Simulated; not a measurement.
# Structure optimisation: ytterbium, A15

Method: DFT, PBEsol, plane waves (420 eV) with PAW, scalar-relativistic. The PAW files were generated under PBE, with cores re-solved for the functional.

k-point mesh 4×4×4, Fermi-Dirac smearing 0.1 eV, no spin polarisation. Cell and atoms relax.

Starting structure:

```
CELL_PARAMETERS angstrom
6.91218 0.00000 0.00000
0.00000 6.91218 0.00000
0.00000 0.00000 6.91218
ATOMIC_POSITIONS crystal
Yb 0.00000 0.00000 0.00000
Yb 0.50000 0.50000 0.50000
Yb 0.25000 0.00000 0.50000
Yb 0.75000 0.00000 0.50000
Yb 0.50000 0.25000 0.00000
Yb 0.50000 0.75000 0.00000
Yb 0.00000 0.50000 0.25000
Yb 0.00000 0.50000 0.75000
```

Question: What cell does the relaxation end in?

Answer: Pm-3n with a = 6.421 Å; 33.10 Å³ per atom against 41.28 at the start (-19.8 %).

Question: How much energy does the relaxation gain?

Answer: 91.4 meV per atom.

The PBEsol relaxation behind this (8 atoms in its input) needed 33 s (wall time) on 4 threads of Intel Xeon 6975P-C (Granite Rapids), with a peak memory of 1.2 GiB. The host was shared, so the time is rough. The program was a development build.
